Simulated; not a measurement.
# Relaxation of ZrGeTe

Aim: in ZrGeTe, a structure type of another compound, with these elements put in, relax cell and atoms, then read levels, charges and fields where it ends.

Method: DFT, r2SCAN, no spin polarisation, plane waves, PAW.

## (1) The cell

It takes space group P4/nmm (No. 129, tetragonal). The conventional cell has a = 3.870 Å, b = 3.870 Å, c = 8.499 Å, α = 90.00°, β = 90.00°, γ = 90.00°. Zr (site symmetry 4mm) is surrounded by 4 Ge at 2.82 Å and 5 Te at 2.98 to 3.22 Å. Te (site symmetry 4mm) has 5 Zr at 2.98 to 3.22 Å and 4 Te at 3.41 Å as nearest neighbours. Ge (site symmetry -4m2) is surrounded by 4 Ge at 2.74 Å and 4 Zr at 2.82 Å.

Its coordinates follow in the input file.

It starts from an earlier solution of the starting cell (checkpoint.read).

## (2) The relaxation

File input.yaml:

```yaml
crystal:
  lattice:
    - [3.86951, 0.0, 0.0]
    - [0.0, 3.86951, 0.0]
    - [0.0, 0.0, 8.498923]
  atoms:
    - { symbol: Zr, position: [0.0, 0.5, 0.241] }
    - { symbol: Zr, position: [0.5, 0.0, 0.759] }
    - { symbol: Te, position: [0.0, 0.5, 0.62] }
    - { symbol: Te, position: [0.5, 0.0, 0.38] }
    - { symbol: Ge, position: [0.0, 0.0, 0.0] }
    - { symbol: Ge, position: [0.5, 0.5, 0.0] }
  symmetry: { tolerance: 0.0003 }
kpoints:
  mp_grid: { grid: [9, 9, 4], shift: [0, 0, 0] }
magnetization:
  spin_polarized: false
scf:
  occupations: { method: fermi_dirac }
  lower_state_search: "off"
hamiltonian:
  pseudopotentials: { kind: paw }
  xc: r2scan
basis:
  ecutwfc: 500
  fft_grid_basis: typed
relax:
  max_steps: 60
  cell: { p_target: 0.0 }
output:
  forces: true
  stress: true
  eigenvalues: true
  bader: true
  populations: true
  elf: true
  write_potential: true
  volumetric_format: npy
  dos:
    e_range: [-12, 8]
    de: 0.05
    projected: { site_lists: { Ge: [Ge], Te: [Te], Zr: [Zr] } }
  write_density: true
checkpoint:
  read: saved_state
```

Started as:

```
dft run input.yaml --threads 2 --pin off --max-ram 3584MiB --backend cpu --events-out ev --progress --plain --runs-dir out
```

Output (excerpt; [...] marks lines left out):

```text
Warning: RAYON_NUM_THREADS=2 ignored (pool sized by the plan → 2); use --threads N
[...]
Pseudopotentials: kind: paw
Pseudopotential: Zr, paw, valence charge 12, recommended cutoff 500 eV (meta_gga), Zr.paw
Pseudopotential: Te, paw, valence charge 16, recommended cutoff 500 eV (meta_gga), Te.paw
Pseudopotential: Ge, paw, valence charge 14, recommended cutoff 500 eV (meta_gga), Ge.paw
Functional definition: r2SCAN
[...]
Crystal: 6 atoms, lattice volume = 127.255 Å³
Basis set: ecut = 500 eV, 3155 PW (Γ), exchange–correlation on 120×120×256 points (64 copies of the dense FFT grid, shifted against one another)
Bands: 51, of which v1, the nominal top of the filled ones, is band 42 counted from 1 (41 counted from 0)
Symmetry: 16 space group operations
Space group: P4/nmm (ITA 129), of the structure as read, at distance tolerance 1.5e-3 Å
k-points: 45 of 324
[...]
SCF iter   1: F=-30990.679021 eV  HF=-30990.677413 eV  |F-HF|=1.61e-3  |Δ(HF+E_count)|=         —  Δρ=1.13e-3  dr2=1.59e-3  dr2_τ=1.03e-3  ethr=2.35e-6  ⟨swp⟩=2.4  Hψ=14540  notcnv=0
[...]
relax step   1: F+E_penalty+E_count = -30990.67998511 eV  Δ(F+E_penalty+E_count) = +0.000e0 eV  max|allowed force component| = 9.861e-1 eV/Å  Δτ_max = 0.0000 Å  P = +3.586 GPa  Ω = 127.255 Å³  (6 SCF iters, dr2 threshold 1.00e-7 eV, accepted)
[...]
relax step   6: F+E_penalty+E_count = -30990.80358164 eV  Δ(F+E_penalty+E_count) = -1.058e-2 eV  max|allowed force component| = 1.631e-1 eV/Å  Δτ_max = 0.0449 Å  P = +0.360 GPa  Ω = 132.372 Å³  energy of the carried Pulay correction = -1.739e-3 eV  (8 SCF iters, dr2 threshold 6.00e-7 eV, accepted)
relax step   7: F+E_penalty+E_count = -30990.82879684 eV  Δ(F+E_penalty+E_count) = -2.522e-2 eV  max|allowed force component| = 1.343e-1 eV/Å  Δτ_max = 0.0671 Å  P = +1.744 GPa  Ω = 132.694 Å³  energy of the carried Pulay correction = -1.846e-3 eV  (8 SCF iters, dr2 threshold 6.00e-7 eV, accepted)
```

## (3) The log goes on: semilocal partner

Output, continued:

```text
relax step   8: F+E_penalty+E_count = -30990.86730248 eV  Δ(F+E_penalty+E_count) = -3.851e-2 eV  max|allowed force component| = 5.976e-2 eV/Å  Δτ_max = 0.0876 Å  P = +2.145 GPa  Ω = 135.770 Å³  energy of the carried Pulay correction = -2.857e-3 eV  (8 SCF iters, dr2 threshold 6.00e-7 eV, accepted)
relax step   9: F+E_penalty+E_count = -30990.87467032 eV  Δ(F+E_penalty+E_count) = -7.368e-3 eV  max|allowed force component| = 4.362e-1 eV/Å  Δτ_max = 0.0763 Å  P = -0.951 GPa  Ω = 143.564 Å³  energy of the carried Pulay correction = -5.314e-3 eV  (9 SCF iters, dr2 threshold 6.00e-7 eV, accepted)
relax step  10: F+E_penalty+E_count = -30990.89337087 eV  Δ(F+E_penalty+E_count) = -1.870e-2 eV  max|allowed force component| = 1.740e-1 eV/Å  Δτ_max = 0.0735 Å  P = +0.149 GPa  Ω = 143.965 Å³  energy of the carried Pulay correction = -5.437e-3 eV  (6 SCF iters, dr2 threshold 6.00e-7 eV, accepted)
relax step  11: F+E_penalty+E_count = -30990.89754901 eV  Δ(F+E_penalty+E_count) = -4.178e-3 eV  max|allowed force component| = 5.934e-2 eV/Å  Δτ_max = 0.0307 Å  P = -0.190 GPa  Ω = 143.659 Å³  energy of the carried Pulay correction = -5.344e-3 eV  (8 SCF iters, dr2 threshold 6.00e-7 eV, accepted)
relax step  12: F+E_penalty+E_count = -30990.89930465 eV  Δ(F+E_penalty+E_count) = -1.756e-3 eV  max|allowed force component| = 2.286e-3 eV/Å  Δτ_max = 0.0061 Å  P = +0.016 GPa  Ω = 142.904 Å³  energy of the carried Pulay correction = -5.112e-3 eV  (7 SCF iters, dr2 threshold 6.00e-7 eV, accepted)
relax step  13: F+E_penalty+E_count = -30990.89934321 eV  Δ(F+E_penalty+E_count) = -3.856e-5 eV  max|allowed force component| = 2.819e-3 eV/Å  Δτ_max = 0.0035 Å  P = -0.038 GPa  Ω = 142.805 Å³  energy of the carried Pulay correction = -5.081e-3 eV  (9 SCF iters, accepted)
Basis set: ecut = 500 eV, 3605 PW (Γ), exchange–correlation on 120×120×300 points (64 copies of the dense FFT grid, shifted against one another)
Initial wavefunctions: pseudopotential atomic-orbital guess (no wavefunctions were taken with the density)
iter 1 solved again at ethr=1.28e-7 eV; its pass at ethr=3.10e-3 eV (dr2=1.07e-4 eV) is discarded
SCF iter   1: F=-30990.907690 eV  HF=-30990.899414 eV  |F-HF|=8.28e-3  |Δ(HF+E_count)|=         —  Δρ=1.16e-3  dr2=6.66e-5  dr2_τ=2.00e-4  ethr=1.28e-7  ⟨swp⟩=3.5  Hψ=15981  notcnv=0
preconditioner: auto → Kerker (q_TF=auto, 2.497 Å⁻¹)  [metal: Δε(μ)=0.026 eV  Ē_g=7.449 eV  σ=0.100 eV  W_gap=0.07  n_scr=40 (ndim 8)  ℏωp=16.4 eV  f_vac=0.004  D(μ)=1.35/eV (n_scr^D=4)]
SCF iter   2: F=-30990.907740 eV  HF=-30990.905853 eV  |F-HF|=1.89e-3  |Δ(HF+E_count)|=   6.44e-3  Δρ=5.92e-4  dr2=1.92e-5  dr2_τ=7.52e-5  ethr=7.92e-8  ⟨swp⟩=2.0  Hψ=3855  notcnv=0
SCF iter   3: F=-30990.907758 eV  HF=-30990.907749 eV  |F-HF|=8.46e-6  |Δ(HF+E_count)|=   1.90e-3  Δρ=4.51e-5  dr2=5.12e-7  dr2_τ=5.76e-7  ethr=2.29e-8  ⟨swp⟩=2.0  Hψ=4401  notcnv=0
SCF iter   4: F=-30990.907755 eV  HF=-30990.907755 eV  |F-HF|=1.54e-7  |Δ(HF+E_count)|=   5.63e-6  Δρ=1.24e-5  dr2=1.11e-7  dr2_τ=1.63e-8  ethr=6.10e-10  ⟨swp⟩=2.1  Hψ=3647  notcnv=0
SCF iter   5: F=-30990.907755 eV  HF=-30990.907755 eV  |F-HF|=1.98e-8  |Δ(HF+E_count)|=   1.74e-7  Δρ=4.16e-6  dr2=1.94e-8  dr2_τ=1.01e-9  ethr=1.32e-10  ⟨swp⟩=2.0  Hψ=3381  notcnv=0
SCF iter   6: F=-30990.907755 eV  HF=-30990.907755 eV  |F-HF|=2.91e-11  |Δ(HF+E_count)|=   2.70e-8  Δρ=9.52e-7  dr2=2.63e-9  dr2_τ=4.53e-11  ethr=2.31e-11  ⟨swp⟩=2.0  Hψ=3623  notcnv=0
SCF iter   7: F=-30990.907755 eV  HF=-30990.907755 eV  |F-HF|=3.60e-10  |Δ(HF+E_count)|=   1.29e-9  Δρ=2.46e-7  dr2=5.51e-10  dr2_τ=4.30e-12  ethr=3.14e-12  ⟨swp⟩=2.0  Hψ=2931  notcnv=0
SCF iter   8: F=-30990.907755 eV  HF=-30990.907755 eV  |F-HF|=4.37e-11  |Δ(HF+E_count)|=  1.09e-11  Δρ=1.22e-7  dr2=9.43e-11  dr2_τ=1.30e-12  ethr=1.00e-12  ⟨swp⟩=2.0  Hψ=2618  notcnv=0
SCF iter   9: F=-30990.907755 eV  HF=-30990.907755 eV  |F-HF|=3.64e-12  |Δ(HF+E_count)|=  7.28e-12  Δρ=5.08e-8  dr2=1.42e-11  dr2_τ=2.59e-13  ethr=1.00e-12  ⟨swp⟩=7.0  Hψ=10718  notcnv=0
SCF 14 converged in 9 iterations: F = -30990.907755 eV  dr2 = 1.42e-11
relax step  14: F+E_penalty+E_count = -30990.90775518 eV  Δ(F+E_penalty+E_count) = -8.412e-3 eV  max|allowed force component| = 2.438e-3 eV/Å  Δτ_max = 0.0000 Å  P = -0.014 GPa  Ω = 142.805 Å³  stress off target by 4.71e-2 GPa  SCF on the basis re-selected at this cell (its energy is not comparable with the rows above)  (9 SCF iters)
basis re-selected at this cell: Δ(F+E_penalty+E_count) = -8.412e-3 eV, ΔP = +0.024 GPa vs the last step (what re-selecting the basis moved, of the pressure what is left beyond the Pulay correction that the steps carried, after the strain that the cell walked since its last selection, with what the two solves' SCF thresholds leave and, on support functions, any second-order correction that the steps lacked; it is no measure of the basis error at this ecutwfc). The dense FFT grid was sized anew with the basis: this SCF ran on 30×30×75 points, the steps before it on 30×30×64, so part of this shift can come from that change (see relax.cell in the input reference). This SCF's stress stands 4.71e-2 GPa from its target on what of the cell is left free (relax.cell.stress_tol is 5.00e-2 GPa) and its largest allowed force component is 2.44e-3 eV/Å (relax.f_tol is 1.00e-2 eV/Å): within both
SCF converged after 9 iterations
Free energy (F): -30990.907755 eV
Harris-Foulkes:  -30990.907755 eV  (|F-HF|=3.64e-12)
Internal energy: -30990.862901 eV  (E = F + TS)
E sigma→0 (E₀):  -30990.885328 eV
Entropy (-TS):   -0.044854 eV (-7.476 meV/atom)
Fermi energy:    11.734261 eV
--- Per-component energies (eV) ---
  E_band       = -945.302083
  E_kinetic    = 1249.668155
  E_local      = -9277.151096  (includes V_loc(G=0)·N_el)
  E_nonlocal   = 377.743842
  E_hartree    = 4519.702439
  E_xc         = -682.945638
  E_vxc        = -784.624678  (∫ρ·V_xc dr)
  E_paw        = -19383.075026  (= ΣΔE_a)
  E_vpaw       = -1596.097992  (= ΣTr[D̂ρ^β])
  E_aug_tail   = -0.000023  (compensation charges beyond the density's cutoff)
  E_vtau       = 45.755069  (kinetic-family band-sum trace: ∫τ·v_τ [+ j·A + Jᵃ·Aᵃ] dr)
  E_ewald      = -7792.874252
  E_core_change = -1.931304  (= ΣΔE_core)
  E_smearing   = -0.044854  (= −TS)
  E_closure    = 0.000000  (closes the sum)
  Σ components = -30990.907755   (vs F -30990.907755, Δ=0.00e0)
--- Forces (eV/Å), atoms counted from 1 ---
  atom   1  Zr     0.00000000     0.00000000    -0.00185180
  atom   2  Zr     0.00000000     0.00000000     0.00185180
  atom   3  Te     0.00000000     0.00000000     0.00243766
  atom   4  Te     0.00000000     0.00000000    -0.00243766
  atom   5  Ge     0.00000000     0.00000000     0.00000000
  atom   6  Ge     0.00000000     0.00000000     0.00000000
  max |Σ_I F_I| component: 0.00e0 eV/Å
--- Stress (GPa, compression-positive) ---
       -0.045072       0.000000       0.000000
        0.000000      -0.045072       0.000000
        0.000000       0.000000       0.047087
  P = ⅓ Tr σ = -0.0144 GPa (-0.144 kbar)
--- Band table (eV; the first three rows and the last of 45) ---
  k-point 0: bands = ["-39.3848", "-39.3845", "-25.7929", "-25.7924", "-25.7816", "-25.7811", "-25.7592", "-25.7592", "-25.7575", "-25.7575", "-25.7492", "-25.7490", "-16.7949", "-16.7833", "-16.6622", "-16.6622", "-16.6601", "-16.6601", "-13.3860", "-13.2765", "-13.1407", "-13.1265", "-13.1265", "-13.0827", "-13.0394", "-13.0394", "-12.9904", "-12.9902", "-1.1963", "-0.3772", "-0.0872", "7.1116", "7.2751", "7.8186", "9.0037", "9.0037", "9.9215", "10.3321", "10.3321", "10.3845", "10.4152", "10.4152", "12.2451", "13.4608", "13.5258", "13.5728", "13.9084", "13.9932", "13.9932", "16.0725", "16.0725"]
  k-point 1: bands = ["-39.3848", "-39.3845", "-25.7929", "-25.7924", "-25.7816", "-25.7811", "-25.7592", "-25.7592", "-25.7575", "-25.7575", "-25.7492", "-25.7490", "-16.7947", "-16.7835", "-16.6622", "-16.6622", "-16.6601", "-16.6601", "-13.3860", "-13.2765", "-13.1407", "-13.1265", "-13.1265", "-13.0827", "-13.0394", "-13.0394", "-12.9904", "-12.9902", "-1.1287", "-0.6094", "0.0932", "6.5308", "7.8192", "8.1208", "9.0163", "9.0163", "9.9156", "10.0532", "10.1468", "10.1468", "10.6081", "10.6081", "12.2650", "13.2893", "13.5267", "13.5718", "13.8720", "13.9354", "13.9354", "16.1361", "16.1361"]
  k-point 2: bands = ["-39.3848", "-39.3845", "-25.7929", "-25.7924", "-25.7816", "-25.7811", "-25.7592", "-25.7592", "-25.7575", "-25.7575", "-25.7492", "-25.7489", "-16.7945", "-16.7837", "-16.6623", "-16.6623", "-16.6601", "-16.6601", "-13.3860", "-13.2766", "-13.1407", "-13.1265", "-13.1265", "-13.0827", "-13.0394", "-13.0394", "-12.9904", "-12.9902", "-0.9887", "-0.8424", "0.2025", "6.2901", "7.8199", "8.9586", "9.0296", "9.0296", "9.3833", "9.9097", "10.0545", "10.0545", "10.7077", "10.7077", "12.2851", "13.2094", "13.5277", "13.5708", "13.7686", "13.8790", "13.8790", "16.1988", "16.1988"]
  k-point 44: bands = ["-39.3717", "-39.3717", "-25.7979", "-25.7979", "-25.7655", "-25.7654", "-25.7624", "-25.7623", "-25.7600", "-25.7599", "-25.7430", "-25.7430", "-16.7695", "-16.7686", "-16.7642", "-16.7630", "-16.7559", "-16.7552", "-13.2634", "-13.2530", "-13.1668", "-13.1609", "-13.1342", "-13.1316", "-13.0350", "-13.0324", "-13.0008", "-12.9948", "0.7141", "0.7354", "3.1926", "3.6310", "6.1900", "6.6885", "7.1563", "7.2360", "7.6528", "7.6920", "9.2606", "9.3789", "9.7810", "9.8598", "13.0854", "13.1641", "14.6613", "14.7274", "15.0208", "15.6028", "15.6928", "15.7844", "15.8905"]
--- Relaxed structure (13 steps of the walk, 12 accepted, 1 SCFs on fresh bases) ---
  F+E_penalty+E_count = -30990.90775518 eV   max|allowed force component| = 2.438e-3 eV/Å   (the final SCF, on the basis selected at the relaxed cell)
  cell:  # Å, volume = 142.8048 Å³
    - [3.7641351371530076, 2.963246914715746e-34, 0.0]
    - [0.0, 3.7641351371530076, 0.0]
    - [0.0, 0.0, 10.078882011217777]
  atoms:
    - { symbol: Zr, position: [-9.26743032815143e-36, 0.5000000000000001, 0.21447323861289416] }
    - { symbol: Zr, position: [0.5000000000000001, 1.029624470898643e-35, 0.7855267613871058] }
    - { symbol: Te, position: [1.4063163504957075e-35, 0.5000000000000001, 0.6550976654296222] }
    - { symbol: Te, position: [0.5000000000000001, -3.986453203219686e-35, 0.34490233457037794] }
    - { symbol: Ge, position: [3.467185472420293e-35, 5.2898881156318934e-36, 4.2523120183796815e-19] }
    - { symbol: Ge, position: [0.5000000000000001, 0.5000000000000001, 4.2523120183796786e-19] }
--- Löwdin populations: 6 sites ---
  site symbol       q [e]
     0     Zr     11.5201
     1     Zr     11.5201
     2     Te     16.1705
     3     Te     16.1705
     4     Ge     14.1900
     5     Ge     14.1900
  spilling = 0.002844 (of n_electrons = 84.000000)
--- Bader charges: 6 sites ---
  site symbol  charge [e]  shift [e]
     0     Zr      1.6165     0.0001
     1     Zr      1.6165     0.0001
     2     Te     -0.9643     0.0000
     3     Te     -0.9644     0.0000
     4     Ge     -0.6521     0.0000
     5     Ge     -0.6521     0.0000
  estimated error of the sums over rays = 7.1e-4 e
```

Wall time 6.9 min (2 threads of Arm Neoverse V1, shared host); peak memory 0.91 GiB.

Step by step:

| step | energy from step 1 (eV/cell) | largest force component (eV/Å) | pressure (GPa) | volume (Å³) |
| --- | --- | --- | --- | --- |
| 1 | 0.0000 | 0.9861 | 3.59 | 127.26 |
| 2x | 0.2231 | 1.6554 | -3.10 | 136.26 |
| 3 | -0.1004 | 0.1804 | -0.84 | 132.37 |
| 4 | -0.1092 | 0.0103 | -0.11 | 131.75 |
| 5 | -0.1130 | 0.0433 | 0.36 | 131.37 |
| 6 | -0.1236 | 0.1631 | 0.36 | 132.37 |
| 7 | -0.1488 | 0.1343 | 1.74 | 132.69 |
| 8 | -0.1873 | 0.0598 | 2.14 | 135.77 |
| 9 | -0.1947 | 0.4362 | -0.95 | 143.56 |
| 10 | -0.2134 | 0.1740 | 0.15 | 143.96 |
| 11 | -0.2176 | 0.0593 | -0.19 | 143.66 |
| 12 | -0.2193 | 0.0023 | 0.02 | 142.90 |
| 13 | -0.2194 | 0.0028 | -0.04 | 142.80 |
| 14 | -0.2278 | 0.0024 | -0.01 | 142.80 |

Step 1 is the start. Step 14 repeats the geometry before on a plane-wave basis chosen anew for that cell, so the energy can jump there without any move; the table keeps such jumps. 1 step was tried and not accepted (marked x).

| input's cell | before | after | change |
| --- | --- | --- | --- |
| a (Å) | 3.870 | 3.764 | -2.7 % |
| b (Å) | 3.870 | 3.764 | -2.7 % |
| c (Å) | 8.499 | 10.079 | +18.6 % |
| volume (Å³/atom) | 21.21 | 23.80 | +12.2 % |

The largest move, 0.35 Å, apart from the change of the cell, is shared by several atoms, Te3 among them.

## (4) Total and projected density of states

Counts of states in windows (eV from the Fermi level; tetrahedra), total and projected:

| from | to | total | Ge s | Ge p | Te p | Zr d |
| --- | --- | --- | --- | --- | --- | --- |
| -8.0 | -7.0 | 0.52 | 0.30 | 0.13 | 0.00 | 0.07 |
| -7.0 | -6.0 | 0.31 | 0.17 | 0.09 | 0.00 | 0.05 |
| -6.0 | -5.0 | 1.03 | 0.10 | 0.30 | 0.37 | 0.15 |
| -5.0 | -4.0 | 3.52 | 0.11 | 0.66 | 1.82 | 0.57 |
| -4.0 | -3.0 | 3.62 | 0.08 | 0.68 | 1.90 | 0.77 |
| -3.0 | -2.0 | 5.06 | 0.07 | 1.11 | 2.37 | 1.27 |
| -2.0 | -1.0 | 5.74 | 0.05 | 1.49 | 1.92 | 2.10 |
| -1.0 | 0.0 | 1.30 | 0.06 | 0.35 | 0.26 | 0.58 |
| 0.0 | 1.0 | 1.88 | 0.05 | 0.21 | 0.18 | 1.35 |
| 1.0 | 2.0 | 3.16 | 0.10 | 0.17 | 0.25 | 2.37 |
| 2.0 | 3.0 | 6.84 | 0.36 | 0.70 | 0.78 | 4.55 |

## (5) Atomic charges

Gathered by element (positive charge: electrons given up): Löwdin charges also hold the electrons that the projection spills.

| element | atoms | Bader charge (e) | Bader volume (Å³) | Löwdin charge (e) |
| --- | --- | --- | --- | --- |
| Zr | 2 | +1.62 | 15.0 | +0.48 |
| Te | 2 | -0.96 | 36.1 | -0.17 |
| Ge | 2 | -0.65 | 20.2 | -0.19 |

The Löwdin projection spills 0.3 % of the electrons and depends on the orbitals chosen; where it disagrees with Bader's partition, neither is an observable.

## (6) Fields in real space

Maps in the plane spanned by b and c at height 0.000 along a (axes of the input's cell), one cell: b runs left to right (11 points from zero), c bottom to top (26 points), 90° apart. Inside the augmentation spheres the fields are the smooth ones.

Valence density. Ten steps from '0' (0.02 e/Å³) to '9' (57.00 e/Å³), finer at the low end (step k begins (100^(k/10) - 1)/99 of the way up):
```
64100000014
11000000001
00000000000
00000000000
00000000000
00000110000
00011221100
00014664100
00125775210
00013553100
00011221100
00000110000
00000000000
00000000000
00000000000
00000000000
00000000000
00001111000
00013443100
00024444200
00024444200
00012332100
00001111000
11100000011
64100000014
97200000027
```

ELF. Ten even steps from '0' (0.00) to '9' (0.82):
```
01442112441
55541001455
88730000378
76421111246
43334554333
23677667763
24875445784
25763003675
25751001575
14763003674
02787667872
00589999850
00037887300
00001221000
00000000000
11100000011
21100000011
22113663112
21139999311
21179339711
42179449712
76238998326
88732222378
55663113665
01455225541
90344224430
```

Atoms within 0.2 Å of the plane, in fractions of b and c: Zr at (0.50, 0.21), Te at (0.50, 0.66), Ge at (0.00, 0.00).

Scans along the contacts give these minima of the density:

| contact | length (Å) | minimum at (fraction) | density (e/Å³) | ELF |
| --- | --- | --- | --- | --- |
| Ge5–Ge6 | 2.662 | 0.50 | 0.325 | 0.54 |

## (7) Results

| quantity | value |
| --- | --- |
| moves | 11 |
| energy gained | 36.6 meV/atom |
| largest move | 0.35 Å (Te) |
| space group (0.01 Å), before / after | P4/nmm / P4/nmm |
| cell | a = 3.764 Å, b = 3.764 Å, c = 10.079 Å, α = 90.00°, β = 90.00°, γ = 90.00° |
| volume | 23.80 Å³/atom (+12.2 %) |
| pressure at the end | -0.01 GPa |
| formation energy (elements from separate runs) | -0.90 eV/atom |
| character | metal |
| density of states, mean within 0.25 eV of the Fermi level | 0.83 per eV per cell |
| Bader charges | Zr +1.62, Te -0.96, Ge -0.65 e |

What this shows: The volume grew by 12.2 %, and the largest move of an atom is 0.35 Å apart from the change of the cell; the energy fell by 36.6 meV per atom. The shape changed more than that tells: the edges moved by -3, -3, +19 %. The run held to 16 symmetry operations, so a lower structure without them is not ruled out. By a distance rule the end structure falls into sheets, and the functional has no dispersion term: where only weak forces hold such sheets, the spacing at the end is too wide to trust. Bands cross the Fermi level: a metal; within 0.25 eV of the Fermi level the density of states averages 0.83 per eV per cell, mostly Zr d (62 %), Ge p (17 %) and Te p (13 %). Set against separate runs on the elements (Zr hcp, Te trigonal tellurium, Ge diamond), it forms at -0.90 eV per atom, so it holds against falling apart into elements. Zr loses most charge (+1.62 e on average) and Te gains most (-0.96 e).
